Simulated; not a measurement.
## ZrH2 (fluorite structure)

The computed numbers are results of PBE, scalar-relativistic (no spin polarisation) in a plane-wave PAW code at 420 eV, 12×12×12 k-mesh, Gaussian smearing of 0.05 eV; PAW files: the program's generated set soft_2.

```
CELL_PARAMETERS angstrom
0.00000 2.40426 2.40426
2.40426 0.00000 2.40426
2.40426 2.40426 0.00000
ATOMIC_POSITIONS crystal
Zr 0.00000 0.00000 0.00000
H 0.25000 0.25000 0.25000
H 0.75000 0.75000 0.75000
```

The start was a prototype's sites filled with these elements. The Crystallography Open Database lists the compound in space group I4/mmm, so this is a trial structure.

The run above is the reference. The same cell was run again with other input settings; several of them aren't fit for production, so the rows show the settings' effect and aren't properties of the material.

```tsv
keys changed	outcome	ΔE (meV/atom)	P (GPa)	gap on the mesh (eV)	cell moment (μB)	largest force component (eV/Å)	SCF iterations	rough core-seconds	new warnings
none (reference)	converged	0.0	-0.1	metal	–	0.000	–	–	–
hamiltonian.hubbard: {"sites": [{"species": "Zr", "l": "d", "u_eff": 3.0}], "double_counting": "fll"}	converged	–	2.5	metal	–	0.000	7	2.6	filled band counts differ across k points
hamiltonian.hubbard: {"sites": [{"species": "Zr", "l": "d", "u_eff": 8.0}], "double_counting": "fll"}; hamiltonian.xc: "pbe" → "lda"	converged	–	2.8	metal	–	0.000	7	2.6	filled band counts differ across k points
hamiltonian.dispersion: "d4"; crystal.symmetry: {"detect": false}	converged	–	-2.9	metal	–	0.000	6	22	–
scf.mixing.preconditioner: "none"	converged	0.0	-0.1	metal	–	0.000	6	1.4	–
crystal.symmetry: {"detect": false}; scf.mixing.preconditioner: "resta"	converged	0.0	-0.1	metal	–	0.000	6	21	–
```

These changes also left energy (to 0.1 meV/atom), pressure, gap, moment and forces as in the reference: scf.occupations.method: "gaussian" → "fermi_dirac"; scf.occupations.width: 0.05 → 0.025.

ΔE is the energy with the smearing extrapolated to zero. It is left out where the change alters the Hamiltonian or the spin treatment. The varied runs start from atomic densities (corrected by the program's trained start where that serves), with the default search for lower states unless a row changes it.

**Question.** What happens with these changes: hamiltonian.hubbard: {"sites": [{"species": "Zr", "l": "d", "u_eff": 8.0}], "double_counting": "amf"}; scf.initial_density.chi_scale: 0.1; basis.ecutrho_ratio: 4 → 6?

**Answer.** outcome converged, P (GPa) 2.2, gap on the mesh (eV) metal, largest force component (eV/Å) 0.000, SCF iterations 7, rough core-seconds 2.6, new warnings filled band counts differ across k points.

Changing scf.mixing.preconditioner only steers the path to self-consistency, so the energy stays within 0.5 meV/atom.

The pair part of a dispersion correction pulls inward (a three-body part mostly pushes out), and in metals and ionic crystals with large ions it often overbinds.

2 further runs (cut off, refused for memory, with changed atoms or starts, or in doubt) are left out.

Hardware for the timed runs behind this: 2 threads of Arm Neoverse V1. The hosts were shared, and the program was a development build.
